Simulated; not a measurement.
An input:

```yaml
crystal:
  lattice:
    - [-2.922033824, 2.922033824, 2.922033824]
    - [2.922033824, -2.922033824, 2.922033824]
    - [2.922033824, 2.922033824, -2.922033824]
  atoms:
    - { symbol: Cs, position: [0.0, 0.0, 0.0] }
hamiltonian:
  xc: lda
  pseudopotentials:
    kind: paw
    paw:
      Cs: "pseudopotentials/Cs.paw"
basis:
  ecutwfc: 420
  fft_grid_basis: typed
kpoints:
  mp_grid: { grid: [13, 13, 13], shift: [0, 0, 0] }
magnetization:
  spin_polarized: false
scf:
  occupations: { method: fermi_dirac, width: 0.1 }
output:
  stress: true
```

Terminal output

```
Warning: the record states the generating functional pbe (its physics header spells it `PBE`), which answers neither for hamiltonian.xc's functional nor for the lda family's — results may be inconsistent (PPs are generated against a specific XC)
Engine: dft, x86_64-unknown-linux-gnu
Pseudopotentials: kind: paw
Pseudopotential: Cs, paw, valence charge 9, recommended cutoff 420 eV (normal) 
Functional definition: SPW92
  exchange = slater_x
  correlation = pw_c
Crystal: 1 atoms, lattice volume = 99.797 Å³
Basis set: ecut = 420 eV, 1961 PW (Γ)
Bands: 9, of which v1, the nominal top of the filled ones, is band 5 counted from 1 (4 counted from 0)
Symmetry: 48 space group operations
Space group: Im-3m (ITA 229), of the structure as read, at distance tolerance 4.6e-5 Å
k-points: 84 of 2197
Non-local potential: Cs, projectors of the file, l = 0: 3, l = 1: 2, l = 2: 2, l = 3: 2
PAW form: soft (Blöchl's): semilocal exchange-correlation on the pseudo side does not see the compensation charge
PAW frozen core: Cs, regenerated for the run's functional, and the local potential with it (the file was generated under x = pbe(κ = 0.804, μ = 0.2195149727645171), c = pbe(β = 0.06672455060314922))
PAW one-centre angular grid: Cs, 194 points (default); XC on 64 Gauss nodes
Initial density: superposition of atomic densities (neutral atoms: chi_scale 0, normalization atom), corrected by the library's trained network
Initial wavefunctions: pseudopotential atomic-orbital guess
Functional: x = slater, c = lda
SCF iter   1: F=—  HF=-5504.886825 eV  |F-HF|=—  |Δ(HF+E_count)|=         —  Δρ=2.03e-3  dr2=2.65e-3  ethr=1.77e-3  ⟨swp⟩=5.9  Hψ=6200  notcnv=0
SCF iter   2: F=—  HF=-5504.886035 eV  |F-HF|=—  |Δ(HF+E_count)|=   7.90e-4  Δρ=1.08e-3  dr2=7.71e-4  ethr=2.95e-5  ⟨swp⟩=2.8  Hψ=1804  notcnv=0
SCF iter   3: F=—  HF=-5504.885998 eV  |F-HF|=—  |Δ(HF+E_count)|=   3.69e-5  Δρ=1.61e-4  dr2=3.57e-5  ethr=8.57e-6  ⟨swp⟩=2.1  Hψ=1093  notcnv=0
SCF iter   4: F=—  HF=-5504.886025 eV  |F-HF|=—  |Δ(HF+E_count)|=   2.71e-5  Δρ=5.07e-5  dr2=4.96e-6  ethr=3.97e-7  ⟨swp⟩=1.6  Hψ=803  notcnv=0
SCF iter   5: F=—  HF=-5504.886027 eV  |F-HF|=—  |Δ(HF+E_count)|=   2.41e-6  Δρ=1.90e-5  dr2=6.82e-7  ethr=5.51e-8  ⟨swp⟩=1.7  Hψ=828  notcnv=0
SCF iter   6: F=-5504.886027 eV  HF=-5504.886027 eV  |F-HF|=7.79e-10  |Δ(HF+E_count)|=   7.48e-8  Δρ=2.55e-6  dr2=9.88e-9  ethr=1.11e-9  ⟨swp⟩=4.4  Hψ=2312  notcnv=0
SCF 1 converged in 6 iterations: F = -5504.886027 eV  dr2 = 9.88e-9
SCF converged after 6 iterations
Free energy (F): -5504.886027 eV
Harris-Foulkes:  -5504.886027 eV  (|F-HF|=7.79e-10)
Internal energy: -5504.845883 eV  (E = F + TS)
E sigma→0 (E₀):  -5504.865955 eV
Entropy (-TS):   -0.040144 eV (-40.144 meV/atom)
Fermi energy:    2.623907 eV
--- Per-component energies (eV) ---
  E_band       = -87.827274
  E_kinetic    = 141.185457
  E_local      = -369.340612  (includes V_loc(G=0)·N_el)
  E_nonlocal   = 32.753658
  E_hartree    = 127.819054
  E_xc         = -171.362946
  E_vxc        = -124.725527  (∫ρ·V_xc dr)
  E_paw        = -4903.008126  (= ΣΔE_a)
  E_vpaw       = -23.336556  (= ΣTr[D̂ρ^β])
  E_aug_tail   = -0.000001  (compensation charges beyond the density's cutoff)
  E_ewald      = -363.162924
  E_core_change = 0.270556  (= ΣΔE_core)
  E_smearing   = -0.040144  (= −TS)
  E_closure    = 0.000000  (closes the sum)
  Σ components = -5504.886027   (vs F -5504.886027, Δ=0.00e0)
--- Stress (GPa, compression-positive) ---
       -0.096295       0.000000       0.000000
        0.000000      -0.096295       0.000000
        0.000000       0.000000      -0.096295
  P = ⅓ Tr σ = -0.0963 GPa (-0.963 kbar)
```

Run time: the run behind this needed 5.1 s of wall time on one thread (processor not recorded). The program was a development build.
